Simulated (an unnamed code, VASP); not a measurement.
GeSe: VASP beside the unnamed code

```xyz
2
Lattice="0.0000 2.8085 2.8085 2.8085 0.0000 2.8085 2.8085 2.8085 0.0000" Properties=species:S:1:pos:R:3 pbc="T T T"
Ge    0.0000    0.0000    0.0000
Se    2.8085    2.8085    2.8085
```

The cell was built by a generator and needn't be a form met in nature.

Alike in both runs: task relaxation of cell and atoms; functional PBEsol; k mesh 12 × 12 × 12; occupations gaussian, width 0.01 eV; no spin polarisation.

|  | VASP | unnamed code |
| --- | --- | --- |
| version | VASP 6.6.1 | unnamed code |
| potentials or method | VASP PAW PBE potentials, release 64 (Ge_d, Se) | scalar-relativistic, plane waves, PAW |
| plane-wave cutoff (eV) | 600 | 420 |
| valence electrons in the cell | 20 | 30 |

The unnamed code gave:

* gap on the k mesh at the Fermi level, each at its own relaxed structure (eV): 0.30
* relaxed volume (Å³/atom): 21.50
* relaxed cell length with the largest relative difference (Å): 3.932
* energy change over the relaxation (meV/atom): -4

Question: What did VASP give for the same quantities?

Answer: gap on the k mesh at the Fermi level, each at its own relaxed structure (eV): 0.30; relaxed volume (Å³/atom): 21.52; relaxed cell length with the largest relative difference (Å): 3.934; energy change over the relaxation (meV/atom): -4.

The two sets of potentials don't hold the same shells in valence.

Caveats: the PAW data sets were made with another functional, which shifts forces and pressure a little (VASP). A k mesh can miss the band edges.

How long it took:

|  | VASP | unnamed code |
| --- | --- | --- |
| wall time | not given | 8.1 s |
| run on | 1 core | 2 threads |
| processor | Intel Xeon 6975P-C (Granite Rapids) | Arm Neoverse V2 |
| launch command | `mpirun -np 1 vasp_std > vasp.out` | `dft run input.yaml --threads 2 --pin off --max-ram 5120MiB --backend cpu --events-out ev --progress --plain --runs-dir out` |

Each run was timed once on a shared host, so it is rough. The unnamed code's time covers its whole relaxation, of 5 steps. The unnamed code was a development build. These times show the scale of the cost.
